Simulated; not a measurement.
**ZrO₂ under strain: Electric field gradients**

The cell is an entry of the Crystallography Open Database (COD), relaxed with PBE at fixed cell and then changed (z compressed by 3 %, ions relaxed).

```
CELL_PARAMETERS angstrom
5.26000 0.00000 0.00000
0.00000 5.06800 0.00000
0.00000 0.00000 4.92469
ATOMIC_POSITIONS crystal
Zr 0.96881 0.73222 0.75991
Zr 0.03119 0.26778 0.25991
Zr 0.46881 0.26778 0.75991
Zr 0.53119 0.73222 0.25991
O 0.62284 0.91858 0.87625
O 0.37716 0.08142 0.37625
O 0.12284 0.08142 0.87625
O 0.87716 0.91858 0.37625
O 0.76191 0.45745 0.00784
O 0.23809 0.54255 0.50784
O 0.26191 0.54255 0.00784
O 0.73809 0.45745 0.50784
```

Atom numbers follow the list; atoms alike are taken as one site, whose name carries the number of the first.

The numbers come from a DFT calculation (PBE, plane waves and PAW, scalar-relativistic, 420 eV cutoff, Γ-centred 6×6×6 k-points, Fermi–Dirac smearing 0.02 eV).

C_Q = eQV_zz/h, which is 24.18 MHz for Q = 1 b and V_zz = 10²¹ V/m²; η = (V_xx − V_yy)/V_zz. Directions are in the Cartesian axes of the cell vectors above, for the atom listed; none is given where the gradient is under 0.02 or η is above 0.95.

Task: What field gradients does the calculation give at each kind of site?

Result: 

| site | first atom | first shell | V_zz (10²¹ V/m²) | η | direction of V_zz (x, y, z) |
| --- | --- | --- | --- | --- | --- |
| Zr | 1 | 7 O at 2.03–2.23 Å | 6.48 | 0.31 | 0.03 -0.10 1.00 |
| O5 | 5 | 3 Zr at 2.03–2.17 Å; also 1 Zr at 3.22 Å | -2.40 | 0.69 | 0.66 0.72 0.22 |
| O9 | 9 | 4 Zr at 2.11–2.23 Å | 2.48 | 0.83 | 0.68 0.72 0.15 |

Without spin–orbit coupling (the program notes it for Zr) the gradients can shift by some per cent, and by up to a factor of two, as the program warns. At this changed cell the PBE pressure is 11 GPa.

Timing: the run behind this (12 atoms in its input) needed 15 s (wall time) on 4 threads of AMD EPYC 9R45 (Zen 5), with a peak memory of 0.87 GiB. The command was `dft run input.yaml --threads 4 --pin off --max-ram 8192MiB --backend cpu --events-out ev --progress --plain --runs-dir out`. The host was shared, so the time is rough. The program was a development build.
